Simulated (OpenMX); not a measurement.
Runs of OpenMX 3.8.5 on TePd. The structure is hexagonal, space group P-6m2 (No. 187). The conventional cell has a = 4.035 Å, b = 4.035 Å, c = 3.938 Å, α = 90.00°, β = 90.00°, γ = 120.00°. Pd (site symmetry -6m2) is surrounded by 6 Te at 3.05 Å. Around Te (site symmetry -6m2) lie 6 Pd at 3.05 Å. Measurements of this composition are mostly on another form, of space group No. 194.

```csv
level,gap on the mesh (eV),pressure (GPa)
PBE+D4,none,-12.6
PBE,none,-10.0
PBE+D3,none,(a)
PBE+D3(BJ),none,-12.6
```

Alike in all rows: task single point; potentials or basis OpenMX 2013 PBE set, Pd7.0-s3p2d2, Te7.0-s3p2d2f1, grid cutoff 500 Ry; no spin polarisation; cell as given; k mesh 7 × 7 × 5; smearing fermi-dirac 0.05 eV.

**Question.** Fill in the values left out.

**Answer.** (a) -11.8.

Caveats: the basis of atomic orbitals isn't converged, which shifts pressures, moduli and gaps; pairwise dispersion overbinds metals, which lowers pressure and volume (some runs).

A k mesh can miss the band edges, and the runs leave out spin-orbit coupling on Pd, Te.

A gap of «none» marks a metal or a gap under the smearing width.

Not every run made on this cell is shown here.

Wall time of the runs with 2 atoms in the input: PBE+D4 single point, 71 s; PBE+D3 single point, 73 s; PBE single point, 73 s; PBE+D3(BJ) single point, 74 s. They ran on one thread of Arm Neoverse V2. The times give a sense of scale, and aren't a controlled comparison. The hosts were shared with other jobs.
